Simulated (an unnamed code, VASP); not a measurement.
# Ag in VASP and in the unnamed code

Contents of INCAR:

```
SYSTEM = Ag
PREC     = Accurate       ! precision mode
ENCUT    = 520            ! plane-wave cutoff, eV
EDIFF    = 1E-6           ! SCF threshold, eV
ISMEAR   = -1             ! smearing method
SIGMA    = 0.03           ! smearing width, eV
LREAL    = .False.        ! projectors in reciprocal space
LASPH    = .True.         ! aspherical terms in the spheres
NELM     = 100            ! most SCF steps
ALGO     = Fast           ! electronic algorithm
ISIF     = 2              ! what is computed and relaxed
LWAVE    = .False.        ! write WAVECAR
LCHARG   = .False.        ! write CHGCAR
LDIPOL   = .True.       
IDIPOL   = 3            
DIPOL    = 0.5 0.5 0.500
GGA      = PS             ! functional
NBANDS   = 60             ! bands
```

Contents of KPOINTS:

```
regular mesh
0
Gamma
  11 11 1
  0 0 0
```

POSCAR

```
Ag
1.0
    2.8663098920      0.0000000000      0.0000000000
    0.0000000000      2.8663098920      0.0000000000
    0.0000000000      0.0000000000     32.2142972920
Ag
9
Direct
    0.0000000000      0.0000000000      0.2483369396
    0.5000000000      0.5000000000      0.3112527047
    0.0000000000      0.0000000000      0.3741684698
    0.5000000000      0.5000000000      0.4370842349
    0.0000000000      0.0000000000      0.5000000000
    0.5000000000      0.5000000000      0.5629157651
    0.0000000000      0.0000000000      0.6258315302
    0.5000000000      0.5000000000      0.6887472953
    0.0000000000      0.0000000000      0.7516630604
```

Input for the unnamed code:

```yaml
crystal:
  lattice:
    - [2.866309892, 0.0, 0.0]
    - [0.0, 2.866309892, 0.0]
    - [0.0, 0.0, 32.214297292]
  atoms:
    - { symbol: Ag, position: [0.0, 0.0, 0.2483369396] }
    - { symbol: Ag, position: [0.5, 0.5, 0.3112527047] }
    - { symbol: Ag, position: [0.0, 0.0, 0.3741684698] }
    - { symbol: Ag, position: [0.5, 0.5, 0.4370842349] }
    - { symbol: Ag, position: [0.0, 0.0, 0.5] }
    - { symbol: Ag, position: [0.5, 0.5, 0.5629157651] }
    - { symbol: Ag, position: [0.0, 0.0, 0.6258315302] }
    - { symbol: Ag, position: [0.5, 0.5, 0.6887472953] }
    - { symbol: Ag, position: [0.0, 0.0, 0.7516630604] }
kpoints:
  mp_grid: { grid: [11, 11, 1] }
scf:
  occupations: { method: fermi_dirac, width: 0.03 }
hamiltonian:
  xc: pbesol
  pseudopotentials: { kind: paw }
output:
  forces: true
  stress: false
  populations: false
efield:
  axis: 3
  dipole_correction: true
```

Alike in both runs: task single point; functional PBEsol; k mesh 11 × 11 × 1; occupations fermi-dirac, width 0.03 eV; no spin polarisation.

|  | VASP | unnamed code |
| --- | --- | --- |
| version | VASP 6.6.1 | unnamed code |
| potentials or method | VASP PAW PBE potentials, release 64 (Ag) | plane-wave PAW, scalar-relativistic |
| plane-wave cutoff (eV) | 520 | 420 |
| valence electrons in the cell | 99 | 171 |

The unnamed code gave:

| Item | Value |
| --- | --- |
| rms of the force components (eV/Å) | 0.055 |
| work function, face that differs most (eV) | 4.44 |

Question: Estimate VASP's values.

Answer: rms of the force components (eV/Å): 0.056; work function, face that differs most (eV): 4.35.

Atom by atom the forces differ by 0.002 eV/Å (rms over components). The two sets of potentials don't hold the same shells in valence.

Caveats: the PAW data sets were made with another functional, which shifts forces and pressure a little (VASP).

How long it took:

|  | VASP | unnamed code |
| --- | --- | --- |
| wall time | not given | 10 s |
| run on | 1 core | 4 threads |
| processor | Intel Xeon 6975P-C (Granite Rapids) | Intel Xeon at 2.7 GHz |
| launch command | `mpirun -np 1 vasp_std > vasp.out` | `dft run input.yaml --threads 4 --pin off --max-ram 10240MiB --backend cpu --events-out ev --progress --plain --runs-dir out` |

Each run was timed once on a host shared with other jobs, which can slow it. A time includes anything else that the run computed. The unnamed code was a development build.
